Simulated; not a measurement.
# TlSbS2: the cell at several levels of theory

How does the equilibrium cell of an ordered 4-atom cell of TlSbS2 on the rocksalt lattice (P4/mmm) depend on the functional? It is relaxed with PBE and r2SCAN. This is a trial cell built on a prototype, not taken from a measured structure, and it needn't be the compound's ground state.

Program: an electronic-structure code. PAW datasets, plane waves, zero pressure. Simulation only: spin-unpolarised, and no claim that this is the phase found in nature.

### 1 The system as given

This is the cell as the run starts from it, not yet at rest; its lengths are not the crystal's.

It is tetragonal, P4/mmm (No. 123); conventional cell a = 3.636 Å, c = 5.142 Å, 17.00 Å³ an atom. Tl has 6 S at 2.57 Å; S has 2 Tl at 2.57 Å and 4 Sb at 2.57 Å; Sb has 6 S at 2.57 Å; S has 2 Sb at 2.57 Å and 4 Tl at 2.57 Å.

The structure in full:

```cif
data_structure
_symmetry_space_group_name_H-M 'P 1'
_symmetry_Int_Tables_number 1
_cell_length_a 3.6362
_cell_length_b 3.6362
_cell_length_c 5.1423
_cell_angle_alpha 90.000
_cell_angle_beta 90.000
_cell_angle_gamma 90.000
_cell_volume 67.99
loop_
_atom_site_label
_atom_site_type_symbol
_atom_site_fract_x
_atom_site_fract_y
_atom_site_fract_z
_atom_site_occupancy
Tl1 Tl 0.00000 0.00000 0.00000 1
S1 S 0.00000 0.00000 0.50000 1
Sb1 Sb 0.50000 0.50000 0.50000 1
S2 S 0.50000 0.50000 0.00000 1
```

### 2 Relaxing with PBE

Input file input.yaml:

```yaml
crystal:
  lattice:
    - [3.6361643933, 0.0, 0.0]
    - [0.0, 3.6361643933, 0.0]
    - [0.0, 0.0, 5.142313]
  atoms:
    - { symbol: Tl, position: [0.0, 0.0, 0.0] }
    - { symbol: S, position: [0.0, 0.0, 0.5] }
    - { symbol: Sb, position: [0.5, 0.5, 0.5] }
    - { symbol: S, position: [0.5, 0.5, 0.0] }
kpoints:
  mp_grid: { grid: [6, 6, 4] }
hamiltonian:
  xc: pbe
scf:
  occupations: { method: fermi_dirac, width: 0.02 }
relax:
  f_tol: 0.005
  cell: {}
```

The run is started by

```bash
> dft run input.yaml --threads 2 --pin off --max-ram 2211MiB --backend cpu --events-out ev --progress --plain --runs-dir out
```

Output:

```text
Warning: RAYON_NUM_THREADS=2 ignored (pool sized by the plan → 2); use --threads N
Engine: dft, aarch64-unknown-linux-gnu
Pseudopotentials: kind: paw
Pseudopotential: Tl, paw, valence charge 13, recommended cutoff 420 eV (normal), Tl.paw
Pseudopotential: S, paw, valence charge 6, recommended cutoff 420 eV (normal), S.paw
Pseudopotential: Sb, paw, valence charge 15, recommended cutoff 420 eV (normal), Sb.paw
Functional definition: PBE
  parameter kappa = 0.804
  parameter beta = 0.06672455060314922
  exchange = pbe_x(kappa = kappa, mu = beta*pi^2/3)
  correlation = pbe_c(beta = beta)
Crystal: 4 atoms, lattice volume = 67.990 Å³
Basis set: ecut = 420 eV, 1297 PW (Γ), exchange–correlation on 50×50×72 points (8 copies of the dense FFT grid, shifted against one another)
Bands: 24, of which v1, the nominal top of the filled ones, is band 20 counted from 1 (19 counted from 0)
Symmetry: 16 space group operations
Space group: P4/mmm (ITA 123), of the structure as read, at distance tolerance 4.1e-5 Å
k-points: 30 of 144
Non-local potential: Tl, projectors of the file, l = 0: 2, l = 1: 2, l = 2: 2, l = 3: 1
Non-local potential: S, projectors of the file, l = 0: 2, l = 1: 2, l = 2: 2
Non-local potential: Sb, projectors of the file, l = 0: 2, l = 1: 2, l = 2: 2, l = 3: 2
PAW form: soft (Blöchl's): semilocal exchange-correlation on the pseudo side does not see the compensation charge
PAW one-centre angular grid: Tl, 590 points (default); XC on 64 Gauss nodes
PAW one-centre angular grid: S, 110 points (default); XC on 64 Gauss nodes
PAW one-centre angular grid: Sb, 590 points (default); XC on 64 Gauss nodes
Initial density: superposition of atomic densities (neutral atoms: chi_scale 0, normalization atom), corrected by the library's trained network
Initial wavefunctions: pseudopotential atomic-orbital guess
Functional: x = pbe(κ = 0.804, μ = 0.2195149727645171), c = pbe(β = 0.06672455060314922)
SCF iter   1: F=—  HF=-19730.001632 eV  |F-HF|=—  |Δ(HF+E_count)|=         —  Δρ=4.86e-3  dr2=2.80e-2  ethr=1.77e-3  ⟨swp⟩=6.7  Hψ=3682  notcnv=0
preconditioner: auto → Kerker (q_TF=auto, 2.497 Å⁻¹)  [metal: Δε(μ)=0.022 eV  Ē_g=11.694 eV  σ=0.020 eV  W_gap=0.27  n_scr=20 (ndim 8)  ℏωp=24.7 eV  f_vac=0.000  D(μ)=4.20/eV (n_scr^D=36)]
SCF iter   2: F=—  HF=-19729.995066 eV  |F-HF|=—  |Δ(HF+E_count)|=   6.57e-3  Δρ=2.72e-3  dr2=7.59e-3  ethr=7.00e-5  ⟨swp⟩=1.9  Hψ=1079  notcnv=0
SCF iter   3: F=—  HF=-19729.993383 eV  |F-HF|=—  |Δ(HF+E_count)|=   1.68e-3  Δρ=9.36e-4  dr2=9.08e-4  ethr=1.90e-5  ⟨swp⟩=2.6  Hψ=1278  notcnv=0
SCF iter   4: F=—  HF=-19729.993137 eV  |F-HF|=—  |Δ(HF+E_count)|=   2.45e-4  Δρ=3.06e-4  dr2=7.40e-5  ethr=2.27e-6  ⟨swp⟩=2.0  Hψ=1274  notcnv=0
SCF iter   5: F=—  HF=-19729.993208 eV  |F-HF|=—  |Δ(HF+E_count)|=   7.06e-5  Δρ=6.61e-5  dr2=2.43e-6  ethr=1.85e-7  ⟨swp⟩=2.0  Hψ=1318  notcnv=0
SCF iter   6: F=—  HF=-19729.993209 eV  |F-HF|=—  |Δ(HF+E_count)|=   1.20e-6  Δρ=1.79e-5  dr2=2.27e-7  ethr=6.09e-9  ⟨swp⟩=2.6  Hψ=1277  notcnv=0
SCF iter   7: F=-19729.993209 eV  HF=-19729.993209 eV  |F-HF|=3.10e-9  |Δ(HF+E_count)|=   1.16e-7  Δρ=4.36e-6  dr2=1.42e-8  ethr=2.50e-10  ⟨swp⟩=4.5  Hψ=2510  notcnv=0
SCF 1 converged in 7 iterations: F = -19729.993209 eV  dr2 = 1.42e-8
relax step   1: F+E_penalty+E_count = -19729.99320898 eV  Δ(F+E_penalty+E_count) = +0.000e0 eV  max|allowed force component| = 1.523e-29 eV/Å  Δτ_max = 0.0000 Å  P = +47.619 GPa  Ω = 67.990 Å³  (7 SCF iters, dr2 threshold 1.00e-7 eV, accepted)
Crystal: 4 atoms, lattice volume = 78.150 Å³
Basis set: ecut = 420 eV, 1499 PW (Γ), exchange–correlation on 50×50×72 points (8 copies of the dense FFT grid, shifted against one another)
Initial density: handed on by an earlier stage of this run
Initial wavefunctions: those handed on with the density
iter 1 solved again at ethr=8.56e-5 eV; its pass at ethr=3.10e-3 eV (dr2=3.42e-2 eV) is discarded
SCF iter   1: F=—  HF=-19732.112940 eV  |F-HF|=—  |Δ(HF+E_count)|=         —  Δρ=5.45e-3  dr2=3.38e-2  ethr=8.56e-5  ⟨swp⟩=1.7  Hψ=4682  notcnv=0
preconditioner: auto → Resta (q_TF=auto, 2.440 Å⁻¹)  ε∞=5.4  [insulator: Δε(μ)=0.092 eV  Ē_g=11.007 eV  σ=0.020 eV  W_gap=0.71  n_scr=20 (ndim 8)  ℏωp=23.0 eV  f_vac=0.000  D(μ)=1.15/eV (n_scr^D=2)  ε∞_Penn≈5.4]
SCF iter   2: F=—  HF=-19732.109223 eV  |F-HF|=—  |Δ(HF+E_count)|=   3.72e-3  Δρ=3.16e-3  dr2=1.07e-2  ethr=8.46e-5  ⟨swp⟩=2.0  Hψ=932  notcnv=0
SCF iter   3: F=—  HF=-19732.109369 eV  |F-HF|=—  |Δ(HF+E_count)|=   1.46e-4  Δρ=6.59e-4  dr2=4.47e-4  ethr=2.68e-5  ⟨swp⟩=2.0  Hψ=1047  notcnv=0
SCF iter   4: F=—  HF=-19732.109619 eV  |F-HF|=—  |Δ(HF+E_count)|=   2.50e-4  Δρ=2.04e-4  dr2=3.73e-5  ethr=1.12e-6  ⟨swp⟩=2.0  Hψ=1050  notcnv=0
SCF iter   5: F=—  HF=-19732.109704 eV  |F-HF|=—  |Δ(HF+E_count)|=   8.52e-5  Δρ=7.06e-5  dr2=8.05e-6  ethr=9.33e-8  ⟨swp⟩=2.0  Hψ=1165  notcnv=0
SCF iter   6: F=-19732.109705 eV  HF=-19732.109704 eV  |F-HF|=2.52e-7  |Δ(HF+E_count)|=   1.87e-7  Δρ=1.56e-5  dr2=1.47e-7  ethr=1.00e-9  ⟨swp⟩=3.8  Hψ=2956  notcnv=0
SCF 2 converged in 6 iterations: F = -19732.109705 eV  dr2 = 1.47e-7
relax step   2: F+E_penalty+E_count = -19732.10970466 eV  Δ(F+E_penalty+E_count) = -2.116e0 eV  max|allowed force component| = 3.787e-29 eV/Å  Δτ_max = 0.0000 Å  P = +21.786 GPa  Ω = 78.150 Å³  energy of the carried Pulay correction = -3.719e-3 eV  (6 SCF iters, dr2 threshold 4.00e-7 eV, accepted)
Crystal: 4 atoms, lattice volume = 88.926 Å³
Basis set: ecut = 420 eV, 1739 PW (Γ), exchange–correlation on 50×50×72 points (8 copies of the dense FFT grid, shifted against one another)
iter 1 solved again at ethr=5.78e-5 eV; its pass at ethr=3.10e-3 eV (dr2=2.31e-2 eV) is discarded
SCF iter   1: F=—  HF=-19733.033190 eV  |F-HF|=—  |Δ(HF+E_count)|=         —  Δρ=4.14e-3  dr2=2.28e-2  ethr=5.78e-5  ⟨swp⟩=1.7  Hψ=4717  notcnv=0
preconditioner: auto → Kerker (q_TF=auto, 2.388 Å⁻¹)  [metal: Δε(μ)=0.036 eV  Ē_g=10.312 eV  σ=0.020 eV  W_gap=0.42  n_scr=20 (ndim 8)  ℏωp=21.6 eV  f_vac=0.000  D(μ)=2.24/eV (n_scr^D=14)]
SCF iter   2: F=—  HF=-19733.032337 eV  |F-HF|=—  |Δ(HF+E_count)|=   8.52e-4  Δρ=2.56e-3  dr2=8.34e-3  ethr=5.70e-5  ⟨swp⟩=1.9  Hψ=780  notcnv=0
SCF iter   3: F=—  HF=-19733.033096 eV  |F-HF|=—  |Δ(HF+E_count)|=   7.59e-4  Δρ=7.70e-4  dr2=8.75e-4  ethr=2.09e-5  ⟨swp⟩=2.4  Hψ=1050  notcnv=0
SCF iter   4: F=—  HF=-19733.033500 eV  |F-HF|=—  |Δ(HF+E_count)|=   4.04e-4  Δρ=2.12e-4  dr2=4.23e-5  ethr=2.19e-6  ⟨swp⟩=2.0  Hψ=1020  notcnv=0
SCF iter   5: F=—  HF=-19733.033554 eV  |F-HF|=—  |Δ(HF+E_count)|=   5.39e-5  Δρ=4.50e-5  dr2=2.05e-6  ethr=1.06e-7  ⟨swp⟩=2.0  Hψ=1165  notcnv=0
SCF iter   6: F=-19733.033557 eV  HF=-19733.033557 eV  |F-HF|=1.57e-7  |Δ(HF+E_count)|=   3.02e-6  Δρ=1.10e-5  dr2=1.28e-7  ethr=1.00e-9  ⟨swp⟩=5.0  Hψ=2673  notcnv=0
SCF 3 converged in 6 iterations: F = -19733.033557 eV  dr2 = 1.28e-7
relax step   3: F+E_penalty+E_count = -19733.03355724 eV  Δ(F+E_penalty+E_count) = -9.239e-1 eV  max|allowed force component| = 5.029e-30 eV/Å  Δτ_max = 0.0000 Å  P = +7.217 GPa  Ω = 88.926 Å³  energy of the carried Pulay correction = -7.142e-3 eV  (6 SCF iters, dr2 threshold 4.00e-7 eV, accepted)
[... 11 lines left out ...]
relax step   4: F+E_penalty+E_count = -19733.20517897 eV  Δ(F+E_penalty+E_count) = -1.716e-1 eV  max|allowed force component| = 4.832e-30 eV/Å  Δτ_max = 0.0000 Å  P = +1.608 GPa  Ω = 95.434 Å³  energy of the carried Pulay correction = -8.994e-3 eV  (6 SCF iters, dr2 threshold 4.00e-7 eV, accepted)
[... 12 lines left out ...]
relax step   5: F+E_penalty+E_count = -19733.21606825 eV  Δ(F+E_penalty+E_count) = -1.089e-2 eV  max|allowed force component| = 4.215e-29 eV/Å  Δτ_max = 0.0000 Å  P = -0.112 GPa  Ω = 97.886 Å³  energy of the carried Pulay correction = -9.655e-3 eV  (6 SCF iters, dr2 threshold 4.00e-7 eV, accepted)
[... 13 lines left out ...]
relax step   6: F+E_penalty+E_count = -19733.21617848 eV  Δ(F+E_penalty+E_count) = -1.102e-4 eV  max|allowed force component| = 1.933e-29 eV/Å  Δτ_max = 0.0000 Å  P = +0.003 GPa  Ω = 97.717 Å³  energy of the carried Pulay correction = -9.610e-3 eV  (6 SCF iters, dr2 threshold 6.36e-8 eV, accepted)
[... 13 lines left out ...]
relax step   7: F+E_penalty+E_count = -19733.24854146 eV  Δ(F+E_penalty+E_count) = -3.236e-2 eV  max|allowed force component| = 1.952e-29 eV/Å  Δτ_max = 0.0000 Å  P = +0.622 GPa  Ω = 97.717 Å³  stress off target by 6.56e-1 GPa  SCF on the basis re-selected at this cell (its energy is not comparable with the rows above)  (8 SCF iters)
[... 14 lines left out ...]
relax step   8: F+E_penalty+E_count = -19733.25042592 eV  Δ(F+E_penalty+E_count) = -1.884e-3 eV  max|allowed force component| = 1.440e-29 eV/Å  Δτ_max = 0.0000 Å  P = +0.063 GPa  Ω = 98.685 Å³  energy of the carried Pulay correction = -1.704e-4 eV  (6 SCF iters, dr2 threshold 4.00e-7 eV, accepted)
[... 12 lines left out ...]
relax step   9: F+E_penalty+E_count = -19733.25042916 eV  Δ(F+E_penalty+E_count) = -3.237e-6 eV  max|allowed force component| = 1.420e-29 eV/Å  Δτ_max = 0.0000 Å  P = +0.004 GPa  Ω = 98.790 Å³  energy of the carried Pulay correction = -1.892e-4 eV  (6 SCF iters, dr2 threshold 1.31e-8 eV, accepted)
iter 1 solved again at ethr=8.15e-8 eV; its pass at ethr=3.10e-3 eV (dr2=3.26e-5 eV) is discarded
SCF iter   1: F=—  HF=-19733.250393 eV  |F-HF|=—  |Δ(HF+E_count)|=         —  Δρ=1.35e-5  dr2=2.96e-8  ethr=8.15e-8  ⟨swp⟩=3.6  Hψ=5681  notcnv=0
SCF iter   2: F=—  HF=-19733.250609 eV  |F-HF|=—  |Δ(HF+E_count)|=   2.16e-4  Δρ=6.57e-6  dr2=5.43e-9  ethr=7.41e-11  ⟨swp⟩=2.3  Hψ=1328  notcnv=0
SCF iter   3: F=—  HF=-19733.250609 eV  |F-HF|=—  |Δ(HF+E_count)|=   1.02e-7  Δρ=1.69e-6  dr2=4.92e-10  ethr=1.36e-11  ⟨swp⟩=2.0  Hψ=1121  notcnv=0
iter 4 did not close the SCF: its close was put off for the readings that it lacked (scf_convergence_deferred on its scf_iter line)
SCF iter   4: F=-19733.250609 eV  HF=-19733.250609 eV  |F-HF|=3.27e-11  |Δ(HF+E_count)|=   5.71e-9  Δρ=2.13e-7  dr2=1.31e-11  ethr=1.23e-12  ⟨swp⟩=2.9  Hψ=1331  notcnv=0
iter 5 did not close the SCF: its close was put off for the readings that it lacked (scf_convergence_deferred on its scf_iter line)
SCF iter   5: F=-19733.250609 eV  HF=-19733.250609 eV  |F-HF|=3.64e-12  |Δ(HF+E_count)|=  3.64e-11  Δρ=2.87e-8  dr2=7.35e-13  ethr=1.00e-12  ⟨swp⟩=1.0  Hψ=720  notcnv=0
iter 6 did not close the SCF: its close was put off for the readings that it lacked (scf_convergence_deferred on its scf_iter line)
SCF iter   6: F=-19733.250609 eV  HF=-19733.250609 eV  |F-HF|=7.28e-12  |Δ(HF+E_count)|=  7.28e-12  Δρ=7.95e-9  dr2=8.61e-14  ethr=1.00e-12  ⟨swp⟩=1.0  Hψ=720  notcnv=0
iter 7 did not close the SCF: its close was put off for the readings that it lacked (scf_convergence_deferred on its scf_iter line)
SCF iter   7: F=-19733.250609 eV  HF=-19733.250609 eV  |F-HF|=1.09e-11  |Δ(HF+E_count)|=    0.00e0  Δρ=1.87e-9  dr2=3.39e-15  ethr=1.00e-12  ⟨swp⟩=1.0  Hψ=720  notcnv=0
SCF iter   8: F=-19733.250609 eV  HF=-19733.250609 eV  |F-HF|=7.28e-12  |Δ(HF+E_count)|=  1.46e-11  Δρ=3.62e-10  dr2=1.39e-16  ethr=1.00e-12  ⟨swp⟩=1.2  Hψ=1566  notcnv=0
SCF 10 converged in 8 iterations: F = -19733.250609 eV  dr2 = 1.39e-16
relax step  10: F+E_penalty+E_count = -19733.25060940 eV  Δ(F+E_penalty+E_count) = -1.802e-4 eV  max|allowed force component| = 2.362e-29 eV/Å  Δτ_max = 0.0000 Å  P = +0.002 GPa  Ω = 98.790 Å³  stress off target by 3.72e-3 GPa  SCF on the basis re-selected at this cell (its energy is not comparable with the rows above)  (8 SCF iters)
basis re-selected at this cell: Δ(F+E_penalty+E_count) = -1.802e-4 eV, ΔP = -0.002 GPa vs the last step (what re-selecting the basis moved, of the pressure what is left beyond the Pulay correction that the steps carried, after the strain that the cell walked since its last selection, with what the two solves' SCF thresholds leave and, on support functions, any second-order correction that the steps lacked; it is no measure of the basis error at this ecutwfc). This SCF's stress stands 3.72e-3 GPa from its target on what of the cell is left free (relax.cell.stress_tol is 5.00e-2 GPa) and its largest allowed force component is 2.36e-29 eV/Å (relax.f_tol is 5.00e-3 eV/Å): within both
SCF converged after 8 iterations
Free energy (F): -19733.250609 eV
Harris-Foulkes:  -19733.250609 eV  (|F-HF|=7.28e-12)
Internal energy: -19733.248324 eV  (E = F + TS)
E sigma→0 (E₀):  -19733.249467 eV
Entropy (-TS):   -0.002285 eV (-0.571 meV/atom)
Fermi energy:    8.448019 eV
--- Per-component energies (eV) ---
  E_band       = -180.043374
  E_kinetic    = 750.210569
  E_local      = -2781.495583  (includes V_loc(G=0)·N_el)
  E_nonlocal   = 736.251225
  E_hartree    = 1150.295274
  E_xc         = -561.790720
  E_vxc        = -411.009543  (∫ρ·V_xc dr)
  E_paw        = -15938.757091  (= ΣΔE_a)
  E_vpaw       = -774.590627  (= ΣTr[D̂ρ^β])
  E_aug_tail   = 0.000035  (compensation charges beyond the density's cutoff)
  E_ewald      = -3087.962035
  E_smearing   = -0.002285  (= −TS)
  E_closure    = 0.000000  (closes the sum)
  Σ components = -19733.250609   (vs F -19733.250609, Δ=0.00e0)
--- Forces (eV/Å), atoms counted from 1 ---
  atom   1  Tl    -0.00000000    -0.00000000     0.00000000
  atom   2  S     -0.00000000    -0.00000000     0.00000000
  atom   3  Sb     0.00000000     0.00000000     0.00000000
  atom   4  S      0.00000000     0.00000000     0.00000000
  max |Σ_I F_I| component: 3.18e-29 eV/Å
--- Stress (GPa, compression-positive) ---
        0.000934       0.000000       0.000000
        0.000000       0.000934       0.000000
        0.000000       0.000000       0.003719
  P = ⅓ Tr σ = 0.0019 GPa (0.019 kbar)
--- Relaxed structure (8 steps of the walk, 8 accepted, 2 SCFs on fresh bases) ---
  F+E_penalty+E_count = -19733.25060940 eV   max|allowed force component| = 2.362e-29 eV/Å   (the final SCF, on the basis selected at the relaxed cell)
  cell:  # Å, volume = 98.7899 Å³
    - [4.116764492362957, -1.7908751413777203e-33, 0.0]
    - [-1.7908751413777203e-33, 4.116764492362957, 0.0]
    - [0.0, 0.0, 5.829087653570443]
  atoms:
    - { symbol: Tl, position: [-4.4007923919031575e-35, -8.809343471634544e-37, 0.0] }
    - { symbol: S, position: [-5.735609977017985e-35, -7.742523895253111e-37, 0.5] }
    - { symbol: Sb, position: [0.5, 0.5, 0.5] }
    - { symbol: S, position: [0.5, 0.5, 0.0] }
```

Wall time 14 s (2 threads of an Arm CPU, shared host); peak memory 0.41 GiB.

The steps:

```
step  energy change (meV/atom)  largest force (eV/Å)  pressure (GPa)  volume (Å³/atom)
   1                       0.0                0.0000           47.62            16.998
   2                    -529.1                0.0000           21.79            19.537
   3                    -760.1                0.0000            7.22            22.232
   4                    -803.0                0.0000            1.61            23.858
   5                    -805.7                0.0000           -0.11            24.472
   6                    -805.7                0.0000            0.00            24.429
   7                    -813.8                0.0000            0.62            24.429
   8                    -814.3                0.0000            0.06            24.671
   9                    -814.3                0.0000            0.00            24.697
  10                    -814.3                0.0000            0.00            24.697
```

Step 7 solves the same cell on a plane-wave basis chosen anew, so the energy can jump there without a move.

The table lists every geometry solved, with passes on a fresh basis, whose energies don't compare exactly with the rows above.

```
                       before   after    change
                a (Å)   3.636   4.117  +13.22 %
                c (Å)   5.142   5.829  +13.36 %
     volume (Å³/atom)  16.998  24.697  +45.30 %
shortest distance (Å)   2.571   2.911  +13.22 %
          space group  P4/mmm  P4/mmm      same
```

(Part 1 of 2 ends here.)
